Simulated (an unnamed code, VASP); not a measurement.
Two plane-wave programs on AlP

INCAR

```
PREC = Accurate
ENCUT = 520
EDIFF = 1E-6
ISMEAR = 0
SIGMA = 0.05
LREAL = False
LASPH = True
NELM = 100
ALGO = Normal
ISIF = 2
LWAVE = False
LCHARG = False
LDIPOL = True
IDIPOL = 3
DIPOL = 0.5 0.5 0.258
GGA = PE
IVDW = 12
NBANDS = 11
```

File KPOINTS:

```
Automatic mesh
0
Gamma
  9 9 1
```

File POSCAR:

```
AlP
1.0
    3.9263063881      0.0000000000      0.0000000000
   -1.9631531940      3.4002810751      0.0000000000
    0.0000000000      0.0000000000     15.5087561536
Al P
1 1
Direct
    0.3333333333      0.6666666667      0.2584834086
    0.6666666667      0.3333333333      0.2579188144
```

Input for the unnamed code:

```yaml
crystal:
  lattice:
    - [3.9263056458, 0.0, 0.0]
    - [-1.9631528229, 3.4002804323, 0.0]
    - [0.0, 0.0, 15.5087508995]
  atoms:
    - { symbol: Al, position: [0.3333333333, 0.6666666667, 0.2584831574] }
    - { symbol: P, position: [0.6666666667, 0.3333333333, 0.2579189018] }
basis:
  ecutwfc: 420
kpoints:
  mp_grid: { grid: [9, 9, 1] }
hamiltonian:
  xc: pbe
  pseudopotentials: { kind: paw, paw: { folder: soft_1 } }
  dispersion: d3bj
scf:
  occupations: { method: gaussian, width: 0.05 }
output:
  forces: true
  eigenvalues: true
efield:
  axis: 3
  dipole_correction: true
  ramp_width: 0.04
```

Alike in both runs: task single point; functional PBE; dispersion D3(BJ); k mesh 9 × 9 × 1; occupations gaussian, width 0.05 eV; no spin polarisation.

|  | VASP | unnamed code |
| --- | --- | --- |
| version | VASP 6.6.1 | unnamed code |
| potentials or method | VASP PAW PBE potentials, release 64 (Al, P) | scalar-relativistic, plane waves, PAW |
| plane-wave cutoff (eV) | 520 | 420 |
| valence electrons in the cell | 8 | 8 |

|  | VASP | unnamed code | unnamed code less VASP |
| --- | --- | --- | --- |
| gap on the k mesh at the Fermi level (eV) | 2.39 | 2.39 | -0.007 |
| least direct gap on the mesh (eV) | 2.67 | 2.67 | 0.000 |

The functional is the same, so the differences come from potentials, cutoffs and numerics.
